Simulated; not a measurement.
**Mn, diamond: geometry optimisation**

Theory: DFT, LDA (PW92), plane waves (420 eV) with PAW, scalar-relativistic. The PAW files were generated under PBE, with cores re-solved for the functional.

k-point mesh 11×11×11, Fermi-Dirac smearing 0.1 eV, no spin polarisation. Cell and atoms relax.

Starting structure:

```yaml
crystal:
  lattice:
    - [0.0, 2.5125686141, 2.5125686141]
    - [2.5125686141, 0.0, 2.5125686141]
    - [2.5125686141, 2.5125686141, 0.0]
  atoms:
    - { symbol: Mn, position: [0.125, 0.125, 0.125] }
    - { symbol: Mn, position: [0.875, 0.875, 0.875] }
hamiltonian:
  xc: lda
  pseudopotentials:
    kind: paw
    paw:
      Mn: "pseudopotentials/Mn.paw"
basis:
  ecutwfc: 420
  fft_grid_basis: typed
kpoints:
  mp_grid: { grid: [11, 11, 11], shift: [0, 0, 0] }
magnetization:
  spin_polarized: false
scf:
  occupations: { method: fermi_dirac, width: 0.1 }
relax:
  max_steps: 60
  f_tol: 0.01
  cell: {}
```

**Question.** The pressure at the start is -16.1 GPa. By how much does the volume change?

**Answer.** From 15.86 to 14.08 Å³ per atom, -11.2 %. The final cell has a = 4.830 Å.

**Question.** How much energy does the relaxation gain?

**Answer.** 99.1 meV per atom.

Spin polarisation is off here; a magnetic state may lie lower.

Run time: the run behind this (2 atoms in its input) took 5.2 s (wall time) on 2 threads (processor not recorded). The program was a development build.
